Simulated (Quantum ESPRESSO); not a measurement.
# Tuning the work function of Mo(100), part 6 of 8

Aim: how a monolayer of each of several elements shifts the work function of Mo(100).

Quantum ESPRESSO 7.5; plane-wave DFT, PBE, GBRV ultrasoft pseudopotentials.

So far. Step 8 (Projected density of states, S overlayer): The atomic orbitals miss 0.2 % of the occupied states; for empty states the projections can miss much more. Step 9 (Relaxing the ions, Se overlayer): The relaxation lowers the energy by 23 meV an atom. On the free atoms the largest force ends at 0.023 eV/Å.

### 10. Ground state, Se overlayer

File Se.esm.in:

```
&control
  prefix = 'Se.esm'
  outdir = './out'
  pseudo_dir = './pseudo'
  calculation = 'scf'
  tprnfor = .true.
/
&system
  ibrav = 0
  nat = 6
  ntyp = 2
  ecutwfc = 40
  ecutrho = 200
  occupations = 'smearing'
  smearing = 'mv'
  degauss = 0.02
  assume_isolated = 'esm'
  esm_bc = 'bc1'
/
&electrons
  conv_thr = 1e-07
  mixing_beta = 0.4
  electron_maxstep = 120
  mixing_mode = 'local-TF'
/
ATOMIC_SPECIES
  Mo  95.9500  mo_pbe_v1.uspp.F.UPF
  Se  78.9710  se_pbe_v1.uspp.F.UPF
CELL_PARAMETERS angstrom
  3.15000000000000 0.00000000000000 0.00000000000000
  0.00000000000000 3.15000000000000 0.00000000000000
  0.00000000000000 0.00000000000000 25.30000000000000
ATOMIC_POSITIONS crystal
  Mo  0.000000000000 0.000000000000 -0.152360828900
  Mo  0.500000000000 0.500000000000 -0.090107864500
  Mo  0.000000000000 0.000000000000 -0.027854900000
  Mo  0.500000000000 0.500000000000 0.031339503200
  Mo  0.000000000000 0.000000000000 0.098454531400
  Se  0.500000000000 0.500000000000 0.152360828900
K_POINTS automatic
  8 8 1 0 0 0
```

Run with:

```bash
$ OMP_NUM_THREADS=1 mpirun -n 4 pw.x -nk 4 -in Se.esm.in > Se.esm.out
```

Log:

```text
[banner, memory and clock lines left out]
Program PWSCF v.7.5 starts
[citation notice left out]

[...]
Message from routine setup:
[...]
bravais-lattice index     =            0
     lattice parameter (alat)  =       5.9526  a.u.
     unit-cell volume          =    1694.0968 (a.u.)^3
     number of atoms/cell      =            6
     number of atomic types    =            2
     number of electrons       =        76.00
     number of Kohn-Sham states=           46
     kinetic-energy cutoff     =      40.0000  Ry
     charge density cutoff     =     200.0000  Ry
     scf convergence threshold =      1.0E-07
     mixing beta               =       0.4000
     number of iterations used =            8  local-TF  mixing
     Exchange-correlation= SLA  PW   PBE  PBE
                           (   1   4   3   4   0   0   0)

     Effective Screening Medium Method
     Boundary Conditions: Vacuum-Slab-Vacuum
     total charge in unit cell        =   0.0000
     grid points for fit at edges     =        4

[...]
PseudoPot. # 1 for Mo read from file:
     ./pseudo/mo_pbe_v1.uspp.F.UPF
     Pseudo is Ultrasoft + core correction, Zval = 14.0
     Generated by new atomic code, or converted to UPF format
     Using radial grid of  889 points,  6 beta functions with:
                l(1) =   0
                l(2) =   0
                l(3) =   1
                l(4) =   1
                l(5) =   2
                l(6) =   2
     Q(r) pseudized with  6 coefficients,  rinner =    1.000   1.000   1.000
                                                       1.000   1.000

     PseudoPot. # 2 for Se read from file:
     ./pseudo/se_pbe_v1.uspp.F.UPF
     Pseudo is Ultrasoft + core correction, Zval =  6.0
     Generated by new atomic code, or converted to UPF format
     Using radial grid of  877 points,  6 beta functions with:
                l(1) =   0
                l(2) =   0
                l(3) =   1
                l(4) =   1
                l(5) =   2
                l(6) =   2
     Q(r) pseudized with  8 coefficients,  rinner =    1.300   1.300   1.300
                                                       1.300   1.300

     atomic species   valence    mass     pseudopotential
     Mo               14.00    95.95000     Mo( 1.00)
     Se                6.00    78.97100     Se( 1.00)

      8 Sym. Ops. (no inversion) found

[...]
number of k points=    15  Marzari-Vanderbilt smearing, width (Ry)=  0.0200
[...]
Dense  grid:    80871 G-vectors     FFT dimensions: (  27,  27, 216)

     Smooth grid:    57637 G-vectors     FFT dimensions: (  24,  24, 200)

     Initial potential from superposition of free atoms

     starting charge      75.9946, renormalised to      76.0000

     negative rho (up, down):  5.434E-03 0.000E+00
     Starting wfcs are   69 randomized atomic wfcs

     per-process dynamical memory:    76.0 Mb

     Self-consistent Calculation

     iteration #  1     ecut=    40.00 Ry     beta= 0.40
     Davidson diagonalization with overlap
     ethr =  1.00E-02,  avg # of iterations =  1.1

     negative rho (up, down):  2.827E-03 0.000E+00

     total energy              =    -740.02876152 Ry
     estimated scf accuracy    <       4.50455187 Ry

     iteration #  2     ecut=    40.00 Ry     beta= 0.40
[...]
negative rho (up, down):  1.081E-03 0.000E+00

[...]
total energy              =    -740.00512565 Ry
     estimated scf accuracy    <       2.00236930 Ry

     iteration #  3     ecut=    40.00 Ry     beta= 0.40
[...]
negative rho (up, down):  2.825E-04 0.000E+00

[...]
total energy              =    -739.96222302 Ry
     estimated scf accuracy    <       0.70124553 Ry

     iteration #  4     ecut=    40.00 Ry     beta= 0.40
[...]
negative rho (up, down):  2.148E-04 0.000E+00

[...]
total energy              =    -740.12583347 Ry
     estimated scf accuracy    <       0.15028919 Ry

     iteration #  5     ecut=    40.00 Ry     beta= 0.40
[...]
negative rho (up, down):  1.447E-04 0.000E+00

[...]
total energy              =    -740.14744707 Ry
     estimated scf accuracy    <       0.12448296 Ry

     iteration #  6     ecut=    40.00 Ry     beta= 0.40
[...]
negative rho (up, down):  1.265E-04 0.000E+00

[...]
total energy              =    -740.19674540 Ry
     estimated scf accuracy    <       0.34985773 Ry

[...]
iteration # 43     ecut=    40.00 Ry     beta= 0.40
[...]
negative rho (up, down):  5.570E-03 0.000E+00

[...]
total energy              =    -740.16055550 Ry
     estimated scf accuracy    <       0.00000011 Ry

     iteration # 44     ecut=    40.00 Ry     beta= 0.40
[...]
c_bands:  1 eigenvalues not converged
[...]
negative rho (up, down):  5.568E-03 0.000E+00

[...]
total energy              =    -740.16055553 Ry
     estimated scf accuracy    <       0.00000013 Ry

     iteration # 45     ecut=    40.00 Ry     beta= 0.40
[...]
negative rho (up, down):  5.572E-03 0.000E+00

[...]
total energy              =    -740.16055047 Ry
     estimated scf accuracy    <       0.00000012 Ry

     iteration # 46     ecut=    40.00 Ry     beta= 0.40
[...]
negative rho (up, down):  5.565E-03 0.000E+00

[...]
End of self-consistent calculation

          k = 0.0000 0.0000 0.0000 (  7181 PWs)   bands (ev):

   -65.3729 -65.2847 -65.0919 -64.9713 -64.8141 -39.6041 -39.5584 -39.5584
   -39.4763 -39.3475 -39.3475 -39.2944 -39.0954 -39.0954 -38.9942 -38.7789
   -38.7789 -38.7108 -38.5888 -38.5888 -19.1088 -10.7879 -10.0312  -9.2074
    -8.9282  -8.5807  -8.0539  -7.5974  -6.8224  -6.3364  -6.3364  -5.3465
    -5.3465  -5.2000  -4.9161  -4.8648  -4.8648  -4.2127  -4.1565  -3.9158
    -3.7716  -3.7716  -3.2256  -3.0846  -2.4916  -2.0731

          k = 0.0000 0.1250 0.0000 (  7196 PWs)   bands (ev):

   -65.3572 -65.2791 -65.0860 -64.9794 -64.8187 -39.6608 -39.6457 -39.5259
   -39.4530 -39.3991 -39.3357 -39.2535 -39.1605 -39.0867 -38.9218 -38.8332
   -38.7960 -38.6823 -38.6104 -38.6072 -18.9617 -10.5106  -9.7954  -8.9883
    -8.7927  -8.4712  -8.0037  -7.6292  -7.0490  -6.4303  -6.4221  -5.7544
    -5.5795  -5.5599  -4.8717  -4.7953  -4.6075  -4.4409  -4.2198  -4.0819
    -3.6909  -3.4362  -2.9797  -2.8321  -2.5479  -2.3424

[...]
the Fermi energy is    -4.1833 ev

!    total energy              =    -740.16053683 Ry
     estimated scf accuracy    <       0.00000008 Ry
     smearing contrib. (-TS)   =       0.00143051 Ry
     internal energy E=F+TS    =    -740.16196734 Ry

     The total energy is F=E-TS. E is the sum of the following terms:
     one-electron contribution =   11078.48684780 Ry
     hartree contribution      =   -5560.09495691 Ry
     xc contribution           =    -126.37413558 Ry
     ewald contribution        =   -6132.17972265 Ry

     convergence has been achieved in  46 iterations

     negative rho (up, down):  5.565E-03 0.000E+00

     Forces acting on atoms (cartesian axes, Ry/au):

     atom    1 type  1   force =     0.00000000    0.00000000    0.05815759
     atom    2 type  1   force =     0.00000000    0.00000000   -0.06241834
     atom    3 type  1   force =     0.00000000    0.00000000    0.00456453
     atom    4 type  1   force =     0.00000000    0.00000000   -0.00077839
     atom    5 type  1   force =     0.00000000    0.00000000    0.00022026
     atom    6 type  2   force =     0.00000000    0.00000000    0.00028346

     Total force =     0.085440     Total SCF correction =     0.001600

[...]
```

The job ended after 4.3 min (4 MPI ranks of Arm Neoverse N1, shared host; peak memory 0.7 GiB).

This step gave:

* free energy: -10070.3971 eV
* Fermi energy: -4.183 eV
* vacuum line at the lower end of the cell, over the Fermi level: 3.978 eV
* vacuum line at the upper end of the cell, over the Fermi level: 4.389 eV

The potential energy, planar mean oscillates, so the rows of the table below give means over windows of 1.58 Å about each position, cut where the curve ends. Its maxima inside the range that stand out by 2 % of the span (Å: eV): -3.0: -7.84, -1.5: -8.47, 0.0: -9.95, 1.6: -6.18, 3.3: -11.2. Its minima: -3.9: -23.4, -2.2: -23.8, -0.7: -24.2, 0.8: -23.8, 2.5: -24.5, 3.9: -16.7.

Electrostatic potential energy of an electron; zero at the Fermi level. The potential energy, planar mean by z; means over each step:

z (Å), potential energy, planar mean (eV) and a bar from the least value:
```
   -11.86        4.0 #############################
   -10.28        4.0 #############################
    -8.70        4.0 #############################
    -7.12        3.9 #############################
    -5.54        2.5 ###########################
    -3.96      -14.4 ###
    -2.38      -15.9 #
    -0.80      -16.4 
     0.78      -16.0 #
     2.36      -16.2 
     3.94      -10.9 ########
     5.52        3.6 #############################
     7.10        4.4 ##############################
     8.68        4.4 ##############################
    10.26        4.4 ##############################
    11.84        4.4 ##############################
```

The covered face stands at 4.39 eV against 3.91 eV when clean.

Inside the slab this potential holds the local part of the pseudopotentials, which can be repulsive at the nuclei; only its value in the vacuum has a meaning of its own.

### 11. Projected density of states, Se overlayer

File Se.pdos.in:

```
&projwfc
  prefix = 'Se.esm'
  outdir = './out'
  filpdos = 'Se.pdos'
  Emin = -12.183
  Emax = -0.183
  DeltaE = 0.1
  ngauss = 0
  degauss = 0.01
/
```

Run with:

```bash
$ OMP_NUM_THREADS=1 mpirun -n 4 projwfc.x -in Se.pdos.in > Se.pdos.out
```

Log:

```text
[banner, memory and clock lines left out]
Program PROJWFC v.7.5 starts

          URL

     ./out/Se.esm.save/

     IMPORTANT: XC functional enforced from input :
     Exchange-correlation= PBE
                           (   1   4   3   4   0   0   0)
     Any further DFT definition will be discarded
     Please, verify this is what you really want

     negative rho (up, down):  5.565E-03 0.000E+00

     Gaussian broadening (read from input): ngauss,degauss=   0    0.010000

     Calling projwave ....
     one sub-group per band group will be used

     linear algebra parallelized on   4 procs

  Problem Sizes
  natomwfc =           69
  nx       =           35
  nbnd     =           46
  nkstot   =           15
  npwx     =         1903
  nkb      =          108

     Atomic states used for projection
     (read from pseudopotential files):

     state #   1: atom   1 (Mo ), wfc  1 (l=0 m= 1)
     state #   2: atom   1 (Mo ), wfc  2 (l=1 m= 1)
     state #   3: atom   1 (Mo ), wfc  2 (l=1 m= 2)
     state #   4: atom   1 (Mo ), wfc  2 (l=1 m= 3)
     state #   5: atom   1 (Mo ), wfc  3 (l=2 m= 1)
     state #   6: atom   1 (Mo ), wfc  3 (l=2 m= 2)
     state #   7: atom   1 (Mo ), wfc  3 (l=2 m= 3)
     state #   8: atom   1 (Mo ), wfc  3 (l=2 m= 4)
     state #   9: atom   1 (Mo ), wfc  3 (l=2 m= 5)
     state #  10: atom   1 (Mo ), wfc  4 (l=0 m= 1)
     state #  11: atom   1 (Mo ), wfc  5 (l=1 m= 1)
     state #  12: atom   1 (Mo ), wfc  5 (l=1 m= 2)
     state #  13: atom   1 (Mo ), wfc  5 (l=1 m= 3)
     state #  14: atom   2 (Mo ), wfc  1 (l=0 m= 1)
     state #  15: atom   2 (Mo ), wfc  2 (l=1 m= 1)
     state #  16: atom   2 (Mo ), wfc  2 (l=1 m= 2)
     state #  17: atom   2 (Mo ), wfc  2 (l=1 m= 3)
     state #  18: atom   2 (Mo ), wfc  3 (l=2 m= 1)
     state #  19: atom   2 (Mo ), wfc  3 (l=2 m= 2)
     state #  20: atom   2 (Mo ), wfc  3 (l=2 m= 3)
     state #  21: atom   2 (Mo ), wfc  3 (l=2 m= 4)
     state #  22: atom   2 (Mo ), wfc  3 (l=2 m= 5)
     state #  23: atom   2 (Mo ), wfc  4 (l=0 m= 1)
     state #  24: atom   2 (Mo ), wfc  5 (l=1 m= 1)
     state #  25: atom   2 (Mo ), wfc  5 (l=1 m= 2)
     state #  26: atom   2 (Mo ), wfc  5 (l=1 m= 3)
     state #  27: atom   3 (Mo ), wfc  1 (l=0 m= 1)
     state #  28: atom   3 (Mo ), wfc  2 (l=1 m= 1)
     state #  29: atom   3 (Mo ), wfc  2 (l=1 m= 2)
     state #  30: atom   3 (Mo ), wfc  2 (l=1 m= 3)
     state #  31: atom   3 (Mo ), wfc  3 (l=2 m= 1)
     state #  32: atom   3 (Mo ), wfc  3 (l=2 m= 2)
     state #  33: atom   3 (Mo ), wfc  3 (l=2 m= 3)
     state #  34: atom   3 (Mo ), wfc  3 (l=2 m= 4)
     state #  35: atom   3 (Mo ), wfc  3 (l=2 m= 5)
     state #  36: atom   3 (Mo ), wfc  4 (l=0 m= 1)
     state #  37: atom   3 (Mo ), wfc  5 (l=1 m= 1)
     state #  38: atom   3 (Mo ), wfc  5 (l=1 m= 2)
     state #  39: atom   3 (Mo ), wfc  5 (l=1 m= 3)
     state #  40: atom   4 (Mo ), wfc  1 (l=0 m= 1)
     state #  41: atom   4 (Mo ), wfc  2 (l=1 m= 1)
     state #  42: atom   4 (Mo ), wfc  2 (l=1 m= 2)
     state #  43: atom   4 (Mo ), wfc  2 (l=1 m= 3)
     state #  44: atom   4 (Mo ), wfc  3 (l=2 m= 1)
     state #  45: atom   4 (Mo ), wfc  3 (l=2 m= 2)
     state #  46: atom   4 (Mo ), wfc  3 (l=2 m= 3)
     state #  47: atom   4 (Mo ), wfc  3 (l=2 m= 4)
     state #  48: atom   4 (Mo ), wfc  3 (l=2 m= 5)
     state #  49: atom   4 (Mo ), wfc  4 (l=0 m= 1)
     state #  50: atom   4 (Mo ), wfc  5 (l=1 m= 1)
     state #  51: atom   4 (Mo ), wfc  5 (l=1 m= 2)
     state #  52: atom   4 (Mo ), wfc  5 (l=1 m= 3)
     state #  53: atom   5 (Mo ), wfc  1 (l=0 m= 1)
     state #  54: atom   5 (Mo ), wfc  2 (l=1 m= 1)
     state #  55: atom   5 (Mo ), wfc  2 (l=1 m= 2)
     state #  56: atom   5 (Mo ), wfc  2 (l=1 m= 3)
     state #  57: atom   5 (Mo ), wfc  3 (l=2 m= 1)
     state #  58: atom   5 (Mo ), wfc  3 (l=2 m= 2)
     state #  59: atom   5 (Mo ), wfc  3 (l=2 m= 3)
     state #  60: atom   5 (Mo ), wfc  3 (l=2 m= 4)
     state #  61: atom   5 (Mo ), wfc  3 (l=2 m= 5)
     state #  62: atom   5 (Mo ), wfc  4 (l=0 m= 1)
     state #  63: atom   5 (Mo ), wfc  5 (l=1 m= 1)
     state #  64: atom   5 (Mo ), wfc  5 (l=1 m= 2)
     state #  65: atom   5 (Mo ), wfc  5 (l=1 m= 3)
     state #  66: atom   6 (Se ), wfc  1 (l=0 m= 1)
     state #  67: atom   6 (Se ), wfc  2 (l=1 m= 1)
     state #  68: atom   6 (Se ), wfc  2 (l=1 m= 2)
     state #  69: atom   6 (Se ), wfc  2 (l=1 m= 3)

[... projections of each state ...]
Lowdin Charges:

     Atom #   1: total charge =  13.9257, s =  2.3110,
     Atom #   1: total charge =  13.9257, p =  6.6922, pz=  2.1579, px=  2.2671, py=  2.2671,
     Atom #   1: total charge =  13.9257, d =  4.9225, dz2=  0.8324, dxz=  1.0504, dyz=  1.0504, dx2-y2=  0.9242, dxy=  1.0653,
     Atom #   2: total charge =  14.0481, s =  2.2491,
     Atom #   2: total charge =  14.0481, p =  6.9671, pz=  2.3388, px=  2.3141, py=  2.3141,
     Atom #   2: total charge =  14.0481, d =  4.8319, dz2=  0.7829, dxz=  1.1013, dyz=  1.1013, dx2-y2=  0.7836, dxy=  1.0628,
     Atom #   3: total charge =  13.9780, s =  2.2294,
     Atom #   3: total charge =  13.9780, p =  6.9223, pz=  2.3146, px=  2.3038, py=  2.3038,
     Atom #   3: total charge =  13.9780, d =  4.8263, dz2=  0.7683, dxz=  1.0931, dyz=  1.0931, dx2-y2=  0.8154, dxy=  1.0564,
     Atom #   4: total charge =  14.0485, s =  2.2377,
     Atom #   4: total charge =  14.0485, p =  6.9357, pz=  2.2979, px=  2.3189, py=  2.3189,
     Atom #   4: total charge =  14.0485, d =  4.8751, dz2=  0.8073, dxz=  1.0971, dyz=  1.0971, dx2-y2=  0.7795, dxy=  1.0940,
     Atom #   5: total charge =  14.3726, s =  2.2775,
     Atom #   5: total charge =  14.3726, p =  7.0363, pz=  2.3490, px=  2.3436, py=  2.3436,
     Atom #   5: total charge =  14.3726, d =  5.0588, dz2=  0.9631, dxz=  1.0928, dyz=  1.0928, dx2-y2=  0.9589, dxy=  0.9513,
     Atom #   6: total charge =   5.4979, s =  1.5769,
     Atom #   6: total charge =   5.4979, p =  3.9210, pz=  1.3552, px=  1.2829, py=  1.2829,
     Atom #   6: total charge =   5.4979, d =  0.0000, dz2=  0.0000, dxz=  0.0000, dyz=  0.0000, dx2-y2=  0.0000, dxy=  0.0000,
     Spilling Parameter:   0.0017

Note: The following floating-point exceptions are signalling: IEEE_DIVIDE_BY_ZERO IEEE_UNDERFLOW_FLAG
Note: The following floating-point exceptions are signalling: IEEE_DIVIDE_BY_ZERO IEEE_UNDERFLOW_FLAG
Note: The following floating-point exceptions are signalling: IEEE_DIVIDE_BY_ZERO IEEE_UNDERFLOW_FLAG
Note: The following floating-point exceptions are signalling: IEEE_DIVIDE_BY_ZERO IEEE_UNDERFLOW_FLAG
```

It took 2.2 s on 4 MPI ranks; peak memory 0.22 GiB; 8.9 s of CPU time.

Read from the output:

```
spilling of the projection : 0.0017
```

Projected DOS an atom over height of the atomic layer and energy from the Fermi level. Columns are the atomic layers from the bottom up.

Values in states/eV, 22 rows by 6 columns, each cell a mean:
```
1.80 1.24 1.46 1.30 0.77 0.30
1.63 0.81 0.83 1.02 1.06 0.25
1.22 0.38 0.47 0.47 0.98 0.23
3.01 0.59 0.64 0.97 1.47 0.33
2.21 0.89 0.53 1.11 1.16 0.35
1.05 0.61 0.45 0.60 0.65 0.11
1.30 1.21 1.17 0.99 1.11 0.19
1.50 1.32 1.27 1.09 0.84 0.25
1.18 1.59 1.38 1.50 1.58 0.79
1.07 1.58 1.24 1.67 1.19 0.50
1.23 2.09 1.80 1.48 1.02 0.82
0.77 1.33 1.52 1.05 0.73 0.72
0.42 1.11 1.30 1.00 0.71 0.63
0.34 1.02 1.46 1.18 0.69 0.76
0.17 0.53 0.85 0.78 0.91 1.13
0.06 0.13 0.18 0.22 0.45 0.57
0.05 0.09 0.13 0.20 0.74 1.17
0.02 0.06 0.09 0.16 0.49 0.84
0.01 0.03 0.04 0.08 0.21 0.34
0.00 0.00 0.00 0.01 0.03 0.07
0.00 0.00 0.00 0.00 0.00 0.00
0.00 0.00 0.00 0.00 0.00 0.00
```
Columns: height of the atomic layer (Å) from -3.85 to 3.85 (not evenly spaced); rows upwards: energy from the Fermi level (eV) from -8.00 to 1.30.

The atomic orbitals miss 0.2 % of the occupied states; for empty states the projections can miss much more.

(Part 6 of 8 ends here.)

[Logs are printed without paths, hosts, clocks, repeated set-up lines and the standing remarks that a program may print on its own settings, such as how far it seeks lower states.]

[Hosts, paths, dates, database ids (printed as entryN), source tags and the programs' standing remarks are cut or masked in the printed files.]

[Maps of the electrostatic potential energy from the unnamed code leave out the sawtooth potential of an applied field or a dipole correction, so their vacuum need not be flat; planar profiles and work functions include it.]
